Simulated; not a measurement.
**Ca started on a Ti site and Ti started on a Ca site in perovskite CaTiO3, 40 atoms, charge 0**

Aim: let the atoms about the defect relax, then read the frontier levels by PBEsol, HSE06 and r²SCAN.

All numbers are computed with an electronic-structure code (PAW, plane waves).

### Step 1. The starting cell

40 atoms (8 Ti, 8 Ca, 24 O); a = 7.683 Å, b = 7.683 Å, c = 7.683 Å, α = 90.00°, β = 90.00°, γ = 90.00°. All atoms were shaken off their sites by about 0.02 Å along each axis. Defect site 1: (0.250, 0.250, 0.250). Defect site 2: (0.000, 0.000, 0.000).

Plan of the steps: (2) PBEsol relaxation at the single k point (¼, ¼, ¼), on 8 threads of Intel Xeon 6975P-C; (3) HSE06 single point at the single k point (¼, ¼, ¼), on 8 threads of Intel Xeon 6975P-C; (4) r²SCAN single point at the single k point (¼, ¼, ¼), on 8 threads of Intel Xeon 6975P-C.

### Step 2. PBEsol relaxation in the fixed cell

Input file in.yaml:

```yaml
crystal:
  lattice:
    - [7.682614, 0.000000, 0.000000]
    - [0.000000, 7.682614, 0.000000]
    - [0.000000, 0.000000, 7.682614]
  atoms:
    - { symbol: Ti, position: [0.999643, 0.999875, 0.998361] }
    - { symbol: Ti, position: [0.247859, 0.246844, 0.746320] }
    - { symbol: Ti, position: [0.250512, 0.750936, 0.247881] }
    - { symbol: Ti, position: [0.252010, 0.750651, 0.750194] }
    - { symbol: Ti, position: [0.747988, 0.247538, 0.249127] }
    - { symbol: Ti, position: [0.750808, 0.248776, 0.747254] }
    - { symbol: Ti, position: [0.750340, 0.752179, 0.248890] }
    - { symbol: Ti, position: [0.751264, 0.748436, 0.755264] }
    - { symbol: Ca, position: [0.999614, 0.998529, 0.500093] }
    - { symbol: Ca, position: [0.005165, 0.500706, 0.001334] }
    - { symbol: Ca, position: [0.995924, 0.499574, 0.498430] }
    - { symbol: Ca, position: [0.501712, 0.002460, 0.998529] }
    - { symbol: Ca, position: [0.500775, 0.000201, 0.497232] }
    - { symbol: Ca, position: [0.498663, 0.498328, 0.001260] }
    - { symbol: Ca, position: [0.495526, 0.506112, 0.496276] }
    - { symbol: Ca, position: [0.250635, 0.249027, 0.254126] }
    - { symbol: O, position: [0.249536, 0.247236, 0.998343] }
    - { symbol: O, position: [0.247531, 0.254348, 0.496387] }
    - { symbol: O, position: [0.249540, 0.745330, 0.999379] }
    - { symbol: O, position: [0.246890, 0.745198, 0.498479] }
    - { symbol: O, position: [0.747409, 0.249559, 0.999331] }
    - { symbol: O, position: [0.749491, 0.252372, 0.495922] }
    - { symbol: O, position: [0.746394, 0.747723, 0.999235] }
    - { symbol: O, position: [0.746958, 0.753081, 0.496764] }
    - { symbol: O, position: [0.991813, 0.250852, 0.249542] }
    - { symbol: O, position: [0.999454, 0.249674, 0.752284] }
    - { symbol: O, position: [0.997013, 0.749688, 0.254198] }
    - { symbol: O, position: [0.999703, 0.748532, 0.748838] }
    - { symbol: O, position: [0.500038, 0.250243, 0.255606] }
    - { symbol: O, position: [0.502300, 0.249473, 0.753572] }
    - { symbol: O, position: [0.497491, 0.752190, 0.252547] }
    - { symbol: O, position: [0.499321, 0.750536, 0.748904] }
    - { symbol: O, position: [0.250247, 0.003389, 0.244474] }
    - { symbol: O, position: [0.249286, 0.000165, 0.750340] }
    - { symbol: O, position: [0.250076, 0.500719, 0.249231] }
    - { symbol: O, position: [0.248508, 0.499888, 0.748866] }
    - { symbol: O, position: [0.751091, 0.000894, 0.251730] }
    - { symbol: O, position: [0.751808, 0.002287, 0.749978] }
    - { symbol: O, position: [0.750506, 0.499556, 0.252455] }
    - { symbol: O, position: [0.747846, 0.499609, 0.749649] }
  symmetry: { detect: false }
kpoints:
  mp_grid: { grid: [1, 1, 1], shift: [0.25, 0.25, 0.25] }
hamiltonian:
  xc: pbesol
scf:
  occupations: { method: fermi_dirac, width: 0.01 }
relax:
  f_tol: 0.03
  max_steps: 80
  escape_saddle: false
  adjacent_minimum: "off"
output:
  forces: true
  eigenvalues: true
  populations: true
```

The run is started by

```console
> dft run in.yaml --threads 8 --pin off --max-ram 13300MiB --runs-dir r --events-out ev --progress --plain
```

The program printed:

```text
Pseudopotentials: kind: paw
Functional definition: PBEsol
  exchange = pbesol_x
  correlation = pbesol_c
Crystal: 40 atoms, lattice volume = 453.448 Å³
Basis set: ecut = 420 eV, 8829 PW (Γ), exchange–correlation on 108×108×108 points (8 copies of the dense FFT grid, shifted against one another)
Bands: 200, of which v1, the nominal top of the filled ones, is band 160 counted from 1 (159 counted from 0)
Symmetry: 1 space group operations
k-points: 1
Non-local potential: Ti, projectors of the file, l = 0: 3, l = 1: 2, l = 2: 3, l = 3: 1
Non-local potential: Ca, projectors of the file, l = 0: 3, l = 1: 2, l = 2: 2
Non-local potential: O, projectors of the file, l = 0: 2, l = 1: 2, l = 2: 1
PAW form: soft (Blöchl's): semilocal exchange-correlation on the pseudo side does not see the compensation charge
PAW frozen core: Ti, regenerated for the run's functional, and the local potential with it (the file was generated under x = pbe(κ = 0.804, μ = 0.2195149727645171), c = pbe(β = 0.06672455060314922))
PAW frozen core: Ca, regenerated for the run's functional, and the local potential with it (the file was generated under x = pbe(κ = 0.804, μ = 0.2195149727645171), c = pbe(β = 0.06672455060314922))
PAW frozen core: O, regenerated for the run's functional, and the local potential with it (the file was generated under x = pbe(κ = 0.804, μ = 0.2195149727645171), c = pbe(β = 0.06672455060314922))
PAW one-centre angular grid: Ti, 590 points (default); XC on 64 Gauss nodes
PAW one-centre angular grid: Ca, 110 points (default); XC on 64 Gauss nodes
PAW one-centre angular grid: O, 110 points (default); XC on 64 Gauss nodes
Initial density: superposition of atomic densities (neutral atoms: chi_scale 0, normalization atom), corrected by the library's trained network
Initial wavefunctions: pseudopotential atomic-orbital guess
Functional: x = pbesol(κ = 0.804, μ = 0.12345679012345678), c = pbesol(β = 0.046)
SCF iter   1: F=—  HF=-47654.185958 eV  |F-HF|=—  |Δ(HF+E_count)|=         —  Δρ=2.42e-2  dr2=4.09e0  ethr=1.77e-3  ⟨swp⟩=6.0  Hψ=821  notcnv=0  defer=13
preconditioner: auto → Resta (q_TF=auto, 2.574 Å⁻¹)  ε∞=5.6  [insulator: Δε(μ)=0.927 eV  Ē_g=12.661 eV  σ=0.010 eV  W_gap=1.00  n_scr=122 (ndim 8)  ℏωp=27.0 eV  f_vac=0.000  D(μ)=0.00/eV (n_scr^D=0)  ε∞_Penn≈5.6]
SCF iter   2: F=—  HF=-47653.674996 eV  |F-HF|=—  |Δ(HF+E_count)|=   5.11e-1  Δρ=9.28e-3  dr2=6.98e-1  ethr=1.28e-3  ⟨swp⟩=2.0  Hψ=235  notcnv=0  defer=35
SCF iter   3: F=—  HF=-47653.612323 eV  |F-HF|=—  |Δ(HF+E_count)|=   6.27e-2  Δρ=2.89e-3  dr2=3.03e-2  ethr=2.18e-4  ⟨swp⟩=2.0  Hψ=170  notcnv=0  defer=35
SCF iter   4: F=—  HF=-47653.609276 eV  |F-HF|=—  |Δ(HF+E_count)|=   3.05e-3  Δρ=8.46e-4  dr2=2.96e-3  ethr=9.48e-6  ⟨swp⟩=2.0  Hψ=176  notcnv=0  defer=35
SCF iter   5: F=—  HF=-47653.609662 eV  |F-HF|=—  |Δ(HF+E_count)|=   3.86e-4  Δρ=4.16e-4  dr2=7.66e-4  ethr=9.25e-7  ⟨swp⟩=2.0  Hψ=205  notcnv=0  defer=35
SCF iter   6: F=—  HF=-47653.609556 eV  |F-HF|=—  |Δ(HF+E_count)|=   1.06e-4  Δρ=1.11e-4  dr2=6.90e-5  ethr=2.39e-7  ⟨swp⟩=2.0  Hψ=248  notcnv=0  defer=35
SCF iter   7: F=-47653.609544 eV  HF=-47653.609545 eV  |F-HF|=1.81e-6  |Δ(HF+E_count)|=   1.04e-5  Δρ=1.71e-5  dr2=2.86e-6  ethr=7.03e-9  ⟨swp⟩=17.0  Hψ=1088  notcnv=0
SCF 1 converged in 7 iterations: F = -47653.609544 eV  dr2 = 2.86e-6
relax step   1: F+E_penalty+E_count = -47653.60954351 eV  Δ(F+E_penalty+E_count) = +0.000e0 eV  max|allowed force component| = 7.685e0 eV/Å  Δτ_max = 0.0000 Å  (7 SCF iters, dr2 threshold 2.25e-5 eV, accepted)
Initial density: handed on by an earlier stage of this run
Initial wavefunctions: those handed on with the density
iter 1 solved again at ethr=5.22e-4 eV; its pass at ethr=3.10e-3 eV (dr2=1.67e0 eV) is discarded
SCF iter   1: F=—  HF=-47656.859951 eV  |F-HF|=—  |Δ(HF+E_count)|=         —  Δρ=1.65e-2  dr2=1.75e0  ethr=5.22e-4  ⟨swp⟩=1.0  Hψ=691  notcnv=0  defer=29
preconditioner: auto → Resta (q_TF=auto, 2.574 Å⁻¹)  ε∞=5.4  [insulator: Δε(μ)=1.191 eV  Ē_g=12.910 eV  σ=0.010 eV  W_gap=1.00  n_scr=122 (ndim 8)  ℏωp=27.0 eV  f_vac=0.001  D(μ)=0.00/eV (n_scr^D=0)  ε∞_Penn≈5.4]
SCF iter   2: F=—  HF=-47656.691870 eV  |F-HF|=—  |Δ(HF+E_count)|=   1.68e-1  Δρ=7.40e-3  dr2=3.82e-1  ethr=5.22e-4  ⟨swp⟩=2.0  Hψ=170  notcnv=0  defer=29
SCF iter   3: F=—  HF=-47656.654344 eV  |F-HF|=—  |Δ(HF+E_count)|=   3.75e-2  Δρ=1.49e-3  dr2=7.60e-3  ethr=1.19e-4  ⟨swp⟩=2.0  Hψ=170  notcnv=0  defer=29
SCF iter   4: F=—  HF=-47656.652850 eV  |F-HF|=—  |Δ(HF+E_count)|=   1.49e-3  Δρ=5.13e-4  dr2=1.46e-3  ethr=2.37e-6  ⟨swp⟩=3.0  Hψ=351  notcnv=0  defer=35
SCF iter   5: F=—  HF=-47656.652609 eV  |F-HF|=—  |Δ(HF+E_count)|=   2.41e-4  Δρ=1.52e-4  dr2=1.38e-4  ethr=4.56e-7  ⟨swp⟩=2.0  Hψ=314  notcnv=0  defer=35
SCF iter   6: F=-47656.652587 eV  HF=-47656.652597 eV  |F-HF|=1.06e-5  |Δ(HF+E_count)|=   1.17e-5  Δρ=5.54e-5  dr2=1.62e-5  ethr=3.13e-8  ⟨swp⟩=15.0  Hψ=1009  notcnv=0
SCF 2 converged in 6 iterations: F = -47656.652587 eV  dr2 = 1.62e-5
relax step   2: F+E_penalty+E_count = -47656.65258663 eV  Δ(F+E_penalty+E_count) = -3.043e0 eV  max|allowed force component| = 2.205e0 eV/Å  Δτ_max = 0.1956 Å  (6 SCF iters, dr2 threshold 1.00e-4 eV, accepted)
iter 1 solved again at ethr=2.05e-4 eV; its pass at ethr=3.10e-3 eV (dr2=6.57e-1 eV) is discarded
SCF iter   1: F=—  HF=-47657.988117 eV  |F-HF|=—  |Δ(HF+E_count)|=         —  Δρ=1.16e-2  dr2=6.97e-1  ethr=2.05e-4  ⟨swp⟩=1.0  Hψ=687  notcnv=0  defer=35
preconditioner: auto → Resta (q_TF=auto, 2.574 Å⁻¹)  ε∞=5.3  [insulator: Δε(μ)=1.386 eV  Ē_g=12.984 eV  σ=0.010 eV  W_gap=1.00  n_scr=122 (ndim 8)  ℏωp=27.0 eV  f_vac=0.000  D(μ)=0.00/eV (n_scr^D=0)  ε∞_Penn≈5.3]
[... from here the SCF cycle lines were not kept, up to the last twenty ...]
relax step   3: F+E_penalty+E_count = -47657.86209855 eV  Δ(F+E_penalty+E_count) = -1.210e0 eV  max|allowed force component| = 1.583e0 eV/Å  Δτ_max = 0.1975 Å  (6 SCF iters, dr2 threshold 1.00e-4 eV, accepted)
[... from here on, the SCF cycles and remarks between the steps are left out ...]
relax step   4: F+E_penalty+E_count = -47659.10897334 eV  Δ(F+E_penalty+E_count) = -1.247e0 eV  max|allowed force component| = 1.307e0 eV/Å  Δτ_max = 0.1958 Å  (6 SCF iters, dr2 threshold 1.00e-4 eV, accepted)
relax step   5: F+E_penalty+E_count = -47660.08119321 eV  Δ(F+E_penalty+E_count) = -9.722e-1 eV  max|allowed force component| = 2.248e0 eV/Å  Δτ_max = 0.1951 Å  (6 SCF iters, dr2 threshold 1.00e-4 eV, accepted)
relax step   6: F+E_penalty+E_count = -47661.65399036 eV  Δ(F+E_penalty+E_count) = -1.573e0 eV  max|allowed force component| = 1.476e0 eV/Å  Δτ_max = 0.2000 Å  (6 SCF iters, dr2 threshold 1.00e-4 eV, accepted)
relax step   7: F+E_penalty+E_count = -47663.02589433 eV  Δ(F+E_penalty+E_count) = -1.372e0 eV  max|allowed force component| = 1.201e0 eV/Å  Δτ_max = 0.2000 Å  (7 SCF iters, dr2 threshold 1.00e-4 eV, accepted)
relax step   8: F+E_penalty+E_count = -47664.31931106 eV  Δ(F+E_penalty+E_count) = -1.293e0 eV  max|allowed force component| = 7.983e-1 eV/Å  Δτ_max = 0.1949 Å  (7 SCF iters, dr2 threshold 1.00e-4 eV, accepted)
relax step   9: F+E_penalty+E_count = -47665.16670797 eV  Δ(F+E_penalty+E_count) = -8.474e-1 eV  max|allowed force component| = 6.094e-1 eV/Å  Δτ_max = 0.2000 Å  (7 SCF iters, dr2 threshold 1.00e-4 eV, accepted)
relax step  10: F+E_penalty+E_count = -47665.84085021 eV  Δ(F+E_penalty+E_count) = -6.741e-1 eV  max|allowed force component| = 4.954e-1 eV/Å  Δτ_max = 0.2000 Å  (7 SCF iters, dr2 threshold 1.00e-4 eV, accepted)
relax step  11: F+E_penalty+E_count = -47666.28596451 eV  Δ(F+E_penalty+E_count) = -4.451e-1 eV  max|allowed force component| = 2.411e-1 eV/Å  Δτ_max = 0.2000 Å  (6 SCF iters, dr2 threshold 1.00e-4 eV, accepted)
relax step  12: F+E_penalty+E_count = -47666.44031490 eV  Δ(F+E_penalty+E_count) = -1.544e-1 eV  max|allowed force component| = 5.828e-1 eV/Å  Δτ_max = 0.2000 Å  (6 SCF iters, dr2 threshold 1.38e-5 eV, accepted)
relax step  13: F+E_penalty+E_count = -47666.56890625 eV  Δ(F+E_penalty+E_count) = -1.286e-1 eV  max|allowed force component| = 3.477e-1 eV/Å  Δτ_max = 0.1950 Å  (6 SCF iters, dr2 threshold 8.05e-5 eV, accepted)
relax step  14: F+E_penalty+E_count = -47666.75885758 eV  Δ(F+E_penalty+E_count) = -1.900e-1 eV  max|allowed force component| = 2.643e-1 eV/Å  Δτ_max = 0.2000 Å  (6 SCF iters, dr2 threshold 4.31e-5 eV, accepted)
relax step  15: F+E_penalty+E_count = -47666.85204292 eV  Δ(F+E_penalty+E_count) = -9.319e-2 eV  max|allowed force component| = 1.991e-1 eV/Å  Δτ_max = 0.2000 Å  (6 SCF iters, dr2 threshold 2.49e-5 eV, accepted)
relax step  16: F+E_penalty+E_count = -47666.80933136 eV  Δ(F+E_penalty+E_count) = +4.271e-2 eV  max|allowed force component| = 3.380e-1 eV/Å  Δτ_max = 0.1449 Å  (6 SCF iters, dr2 threshold 2.25e-5 eV, rejected (line search))
relax step  17: F+E_penalty+E_count = -47666.87539491 eV  Δ(F+E_penalty+E_count) = -2.335e-2 eV  max|allowed force component| = 1.022e-1 eV/Å  Δτ_max = 0.0724 Å  (8 SCF iters, accepted)
relax step  18: F+E_penalty+E_count = -47666.87456007 eV  Δ(F+E_penalty+E_count) = +8.348e-4 eV  max|allowed force component| = 1.739e-1 eV/Å  Δτ_max = 0.0357 Å  (6 SCF iters, dr2 threshold 2.75e-6 eV, rejected (line search))
SCF iter   1: F=—  HF=-47666.883294 eV  |F-HF|=—  |Δ(HF+E_count)|=         —  Δρ=1.89e-3  dr2=1.55e-2  ethr=4.96e-5  ⟨swp⟩=3.0  Hψ=377  notcnv=0  defer=34
preconditioner: auto → Resta (q_TF=auto, 2.574 Å⁻¹)  ε∞=5.4  [insulator: Δε(μ)=2.899 eV  Ē_g=12.925 eV  σ=0.010 eV  W_gap=1.00  n_scr=122 (ndim 8)  ℏωp=27.0 eV  f_vac=0.009  D(μ)=0.00/eV (n_scr^D=0)  ε∞_Penn≈5.4]
SCF iter   2: F=—  HF=-47666.880165 eV  |F-HF|=—  |Δ(HF+E_count)|=   3.13e-3  Δρ=9.35e-4  dr2=4.14e-3  ethr=4.83e-6  ⟨swp⟩=2.0  Hψ=234  notcnv=0  defer=34
SCF iter   3: F=—  HF=-47666.879031 eV  |F-HF|=—  |Δ(HF+E_count)|=   1.13e-3  Δρ=1.53e-4  dr2=1.79e-4  ethr=1.29e-6  ⟨swp⟩=2.0  Hψ=292  notcnv=0  defer=34
SCF iter   4: F=—  HF=-47666.879000 eV  |F-HF|=—  |Δ(HF+E_count)|=   3.05e-5  Δρ=4.58e-5  dr2=1.03e-5  ethr=5.60e-8  ⟨swp⟩=2.0  Hψ=286  notcnv=0  defer=34
SCF iter   5: F=—  HF=-47666.879861 eV  |F-HF|=—  |Δ(HF+E_count)|=   8.60e-4  Δρ=1.69e-5  dr2=1.06e-6  ethr=3.21e-9  ⟨swp⟩=2.0  Hψ=306  notcnv=0  defer=34
SCF iter   6: F=-47666.879861 eV  HF=-47666.879861 eV  |F-HF|=8.73e-10  |Δ(HF+E_count)|=   6.27e-8  Δρ=3.89e-6  dr2=7.07e-8  ethr=3.13e-11  ⟨swp⟩=10.0  Hψ=940  notcnv=0
SCF 19 converged in 6 iterations: F = -47666.879861 eV  dr2 = 7.07e-8
relax step  19: F+E_penalty+E_count = -47666.87986091 eV  Δ(F+E_penalty+E_count) = -4.466e-3 eV  max|allowed force component| = 2.458e-2 eV/Å  Δτ_max = 0.0178 Å  (6 SCF iters, accepted)
SCF converged after 6 iterations
Free energy (F): -47666.879861 eV
Harris-Foulkes:  -47666.879861 eV  (|F-HF|=8.73e-10)
Internal energy: -47666.879861 eV  (E = F + TS)
E sigma→0 (E₀):  -47666.879861 eV
Fermi energy:    10.186636 eV
--- Per-component energies (eV) ---
  E_band       = -2201.624436
  E_kinetic    = 8629.960396
  E_local      = -19543.398999  (includes V_loc(G=0)·N_el)
  E_nonlocal   = 1707.525994
  E_hartree    = 7164.268286
  E_xc         = -3636.813754
  E_vxc        = -4616.253658  (∫ρ·V_xc dr)
  E_paw        = -18510.800747  (= ΣΔE_a)
  E_vpaw       = -2708.053540  (= ΣTr[D̂ρ^β])
  E_aug_tail   = 0.059314  (compensation charges beyond the density's cutoff)
  E_ewald      = -23480.592691
  E_core_change = 2.912339  (= ΣΔE_core)
  E_smearing   = -0.000000  (= −TS)
  E_closure    = 0.000000  (closes the sum)
  Σ components = -47666.879861   (vs F -47666.879861, Δ=0.00e0)
--- Forces (eV/Å), atoms counted from 1 ---
  atom   1  Ti    -0.00749730     0.00216299    -0.01651032
  atom   2  Ti     0.01114556    -0.00134434     0.00378818
  atom   3  Ti     0.02458194     0.01614919     0.00539735
  atom   4  Ti    -0.01758543     0.00087367    -0.00079422
  atom   5  Ti     0.00579296     0.00471983    -0.00461740
  atom   6  Ti    -0.02186942     0.00077129     0.00726085
  atom   7  Ti    -0.00646561    -0.00778456     0.00548578
  atom   8  Ti     0.00197023    -0.00260550     0.00518017
  atom   9  Ca     0.00262680    -0.00939519     0.00039613
  atom  10  Ca    -0.00416864    -0.00029876     0.00131212
  atom  11  Ca     0.00183948     0.00918896     0.00882333
  atom  12  Ca     0.00211775    -0.00920835    -0.00530613
  atom  13  Ca    -0.01618048     0.00264631    -0.00116117
  atom  14  Ca    -0.00033657    -0.00598512     0.01159311
  atom  15  Ca    -0.00895645     0.00206326    -0.00643248
  atom  16  Ca    -0.00307963     0.00604780    -0.00689870
  atom  17  O      0.00218676    -0.00853113     0.00561566
  atom  18  O      0.00069108    -0.00216778    -0.00995200
  atom  19  O     -0.00326895    -0.00234789    -0.01149556
  atom  20  O     -0.01369495     0.00026345     0.00681017
  atom  21  O      0.00177700     0.00649960    -0.00316717
  atom  22  O      0.01138359     0.00618776     0.00249936
  atom  23  O     -0.00245740     0.00604027    -0.00624276
  atom  24  O     -0.00412191    -0.00493065    -0.00148486
  atom  25  O      0.00318298     0.01138798     0.01134630
  atom  26  O      0.00811911    -0.00910530     0.00521627
  atom  27  O     -0.00509825    -0.00271351    -0.01056010
  atom  28  O      0.00067118    -0.00701458     0.00051662
  atom  29  O     -0.00664727     0.00201317     0.00116295
  atom  30  O      0.00166288     0.00608378     0.00188312
  atom  31  O      0.02244114     0.00223385    -0.00827398
  atom  32  O      0.00429416     0.00150923     0.00028640
  atom  33  O      0.00789050     0.00087066     0.00606778
  atom  34  O     -0.00171940     0.00011833     0.00407882
  atom  35  O     -0.01478903    -0.01630456     0.00138838
  atom  36  O      0.00167715     0.00004809    -0.00378291
  atom  37  O      0.00456159    -0.00271998    -0.00925931
  atom  38  O      0.01550146     0.01001343     0.01115120
  atom  39  O     -0.00646985    -0.00352982    -0.00083960
  atom  40  O      0.00830454    -0.00187831    -0.00051768
  max |Σ_I F_I| component: 3.63e-5 eV/Å
--- Band table (eV) ---
  k-point 0: bands = [... 148 lower levels ..., "8.0513", "8.1003", "8.1476", "8.2004", "8.2892", "8.3312", "8.3724", "8.4047", "8.4792", "8.5397", "8.5970", "8.7348", "11.6388", "11.6719", "11.7545", "11.9156", "12.0471", "12.0774", "12.3000", "12.3257", "12.3803", "12.4572", "12.4993", "12.5577", ... 28 higher levels ...]
--- Relaxed structure (19 steps of the walk, 17 accepted, 0 SCFs on fresh bases) ---
  F+E_penalty+E_count = -47666.87986091 eV   max|allowed force component| = 2.458e-2 eV/Å
  atoms:
    - { symbol: Ti, position: [0.997366436489552, 1.0762894154225031, 1.0079411392146218] }
    - { symbol: Ti, position: [0.2630146000531693, 0.2638548332614644, 0.7454864745352866] }
    - { symbol: Ti, position: [0.2520561235546711, 0.7561609351216337, 0.2550845050538836] }
[... 6 atoms left out ...]
    - { symbol: Ca, position: [0.01530881417614333, 0.5110029677492319, -0.000682679470931036] }
[... 5 atoms left out ...]
    - { symbol: Ca, position: [0.2519340646743524, 0.2415554388052623, 0.2634661139119252] }
    - { symbol: O, position: [0.29514835486928676, 0.29255369864856723, 0.9822617044676138] }
    - { symbol: O, position: [0.16667430250976034, 0.21847741618212702, 0.5280222938354352] }
[... 6 atoms left out ...]
    - { symbol: O, position: [0.9768542233736943, 0.2694071361613781, 0.16340190796735202] }
    - { symbol: O, position: [0.9873524717665318, 0.2713674065985286, 0.817012642423157] }
[... 6 atoms left out ...]
    - { symbol: O, position: [0.16549415557315564, -0.0207005239179244, 0.15167832163410291] }
[... 7 atoms left out; the next input holds them all, rounded ...]
--- Löwdin populations: 40 sites ---
  site symbol       q [e]
     0     Ti     10.6947
     1     Ti     10.8137
     2     Ti     10.8012
     3     Ti     10.8004
     4     Ti     10.8060
     5     Ti     10.8018
     6     Ti     10.7790
     7     Ti     10.7970
     8     Ca      8.3019
     9     Ca      8.2980
    10     Ca      8.2984
    11     Ca      8.3029
    12     Ca      8.3026
    13     Ca      8.2971
    14     Ca      8.2955
    15     Ca      8.3083
    16      O      6.9653
    17      O      7.0206
    18      O      6.8068
    19      O      6.9002
    20      O      6.8161
    21      O      6.8591
    22      O      6.7893
    23      O      6.9119
    24      O      6.8252
    25      O      6.8067
    26      O      6.8072
    27      O      6.8489
    28      O      6.9565
    29      O      6.8455
    30      O      6.8955
    31      O      6.8691
    32      O      6.7529
    33      O      6.7777
    34      O      6.9623
    35      O      6.8547
    36      O      6.6955
    37      O      6.7948
    38      O      6.8463
    39      O      6.8170
  spilling = 0.008989 (of n_electrons = 320.000000)
```

Wall time 32 s (8 threads of Intel Xeon 6975P-C, shared host); peak memory 0.97 GiB.

Step by step:

| accepted step | energy change (eV) | largest force component (eV/Å) | SCF cycles |
| --- | --- | --- | --- |
| 1 | 0.000 | 7.685 | 7 |
| 2 | -3.043 | 2.205 | 6 |
| 3 | -4.253 | 1.583 | 6 |
| 4 | -5.499 | 1.307 | 6 |
| 5 | -6.472 | 2.248 | 6 |
| 6 | -8.044 | 1.476 | 6 |
| 7 | -9.416 | 1.201 | 7 |
| 8 | -10.710 | 0.798 | 7 |
| 9 | -11.557 | 0.609 | 7 |
| 10 | -12.231 | 0.495 | 7 |
| 11 | -12.676 | 0.241 | 6 |
| 12 | -12.831 | 0.583 | 6 |
| 13 | -12.959 | 0.348 | 6 |
| 14 | -13.149 | 0.264 | 6 |
| 15 | -13.242 | 0.199 | 6 |
| 16 | -13.266 | 0.102 | 8 |
| 17 | -13.270 | 0.025 | 6 |

Largest shifts, less the median shift:

| atom | shift (Å) | dx | dy | dz |
| --- | --- | --- | --- | --- |
| O33 | 1.029 | -0.660 | -0.215 | -0.759 |
| O37 | 0.889 | 0.480 | -0.161 | -0.731 |
| O29 | 0.735 | 0.172 | -0.712 | 0.060 |
| O25 | 0.728 | -0.124 | 0.113 | -0.708 |
| O18 | 0.727 | -0.630 | -0.305 | 0.197 |
| O34 | 0.665 | -0.501 | -0.076 | 0.431 |
| O30 | 0.612 | -0.052 | -0.466 | -0.392 |
| O38 | 0.588 | 0.391 | -0.125 | 0.421 |

Distances from the placed atom Ca16:

| atom | before (Å) | after (Å) | own shift (Å) |
| --- | --- | --- | --- |
| O18 | 1.862 | 2.143 | 0.722 |
| O29 | 1.916 | 2.176 | 0.713 |
| O35 | 1.934 | 2.208 | 0.529 |
| O17 | 1.965 | 2.221 | 0.509 |
| O25 | 1.989 | 2.259 | 0.687 |
| O33 | 1.889 | 2.289 | 0.983 |
| Ti1 | 3.353 | 3.048 | 0.592 |
| Ca12 | 3.341 | 3.239 | 0.188 |

At the single k point (¼, ¼, ¼) the filled levels end at 8.735 eV and the empty ones begin at 11.639 eV, a spacing of 2.90 eV.

(Part 1 of 3 ends here.)
